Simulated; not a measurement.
## Zone-centre phonons of Si$_{2}$SnGe at 3 GPa: input and output

Computed with an electronic-structure code, DFT PBEsol, scalar-relativistic, plane waves, PAW.

Launched with:
```bash
dft run input.yaml --threads 2 --pin off --max-ram 6144MiB --backend cpu --events-out ev --progress --plain --runs-dir out
```

Input (bare energies are in eV):
```yaml
crystal:
  lattice:
    - [2.0112157436, 1.161175951, 6.6060609545]
    - [-2.0112157436, 1.161175951, 6.6060609545]
    - [0.0, -2.322351902, 6.6060609545]
  atoms:
    - { symbol: Si, position: [0.0055838293, 0.0055838293, 0.0055838293] }
    - { symbol: Si, position: [0.4950887645, 0.4950887645, 0.4950887645] }
    - { symbol: Sn, position: [0.6241527644, 0.6241527644, 0.6241527644] }
    - { symbol: Ge, position: [0.1251746417, 0.1251746417, 0.1251746417] }
basis:
  ecutwfc: 420
kpoints:
  mp_grid: { grid: [12, 12, 12] }
hamiltonian:
  xc: pbesol
scf:
  occupations: { method: fermi_dirac, width: 0.15 }
output:
  eigenvalues: true
phonons:
  method: dfpt
  eigenvectors: true
```

The end of the output:
```
--- Phonons (Γ-DFPT): 8 representative perturbations + reference, on 476 of 1728 k-points (Σ response iterations 26) ---
  k mesh reduced under 2 symmetry operations, with k and −k counted as one. Each operation leaves every solved perturbation unchanged. A smaller set is not used because it would not reduce the number of displacements ...
  ASR residual: 2.780e-5 → 0.000e0 eV/Å²; symmetrization residual: 2.166e-5 eV/Å²
  ASR residual per site (eV/Å²): 6.96e-6 1.41e-5 2.78e-5 2.59e-5
  Γ frequencies (cm⁻¹): 0.00 0.00 0.00 55.40 55.40 197.50 362.40 368.44 368.44 374.64 374.64 395.88
  non-analytic LO–TO correction: not included (Born effective charges unavailable; polar crystals: no LO–TO splitting at Γ)
```

It took 6 min on 2 threads of Intel(R) Xeon(R) 6975P-C (Granite Rapids), with other jobs on the host, peak memory 3.7 GiB.

The cell was built by swapping an element in a database structure (itself possibly hypothetical) and relaxing; it need not be the stable form of this composition. Without a gap, frequencies and elastic constants depend on the k mesh and the smearing, soft modes and shear constants most.

The bands only touch here, so at this level the crystal is a zero-gap semiconductor or semimetal, not an ordinary metal; spin–orbit coupling, left out, can open or move such a gap.